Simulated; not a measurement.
All numbers below come from DFT PBE, scalar-relativistic, plane waves, PAW. Settings: cutoff 420 eV, Γ-centred meshes spaced at most about 0.3 Å⁻¹, and about 0.25 Å⁻¹ or finer for metals (2π included), Gaussian smearing. No spin polarisation.

All energies are static (0 K, no zero-point motion).

Compare these two cells of CaZr, each relaxed at this level.

A.

Space group Pm-3m (No. 221). a = 3.866 Å, b = 3.866 Å, c = 3.866 Å, α = 90.00°, β = 90.00°, γ = 90.00°
```tsv
atom	site	symmetry	x	y	z
Ca	1b	m-3m	0.5000	0.5000	0.5000
Zr	1a	m-3m	0.0000	0.0000	0.0000
```

B.

Space group P4/mmm (No. 123). a = 3.266 Å, b = 3.266 Å, c = 5.314 Å, α = 90.00°, β = 90.00°, γ = 90.00°
| atom | site | symmetry | x | y | z |
| --- | --- | --- | --- | --- | --- |
| Ca | 1d | 4/mmm | 0.5000 | 0.5000 | 0.5000 |
| Zr | 1a | 4/mmm | 0.0000 | 0.0000 | 0.0000 |

Problem. Which is lower in energy, and by how much?

Solution. B is lower, by 153 meV/atom. A has the caesium chloride type, space group Pm-3m (No. 221), 28.9 Å³/atom and no gap on its mesh; B has the CuAu (L1_0) type, space group P4/mmm (No. 123), 28.3 Å³/atom and no gap. Counting all near atoms (those within 1.25 times the shortest distance at each site; a plus sign parts nearer from farther groups), A has Ca 8+6, Zr 8+6 and B has Ca 12, Zr 12. Even the lower one lies +0.47 eV/atom against the reference forms of the elements (uncorrected), so neither is stable at this level. In A, Ca is surrounded by 8 Zr at 3.35 Å and 6 Ca at 3.87 Å; Zr is surrounded by 8 Ca at 3.35 Å and 6 Zr at 3.87 Å. In B, Ca is surrounded by 4 Ca at 3.27 Å and 8 Zr at 3.52 Å; Zr has 4 Zr at 3.27 Å and 8 Ca at 3.52 Å. Both come from invented guesses. The lowest form computed isn't among them: it has Ca and Zr ordered on hcp sites, space group P-6m2 (No. 187), 28.3 Å³/atom and lies 77 meV/atom below the best shown.

Cells relaxed within their symmetry can be saddle points. Some types were kept out of the candidates beforehand, so the set may lack a known form.
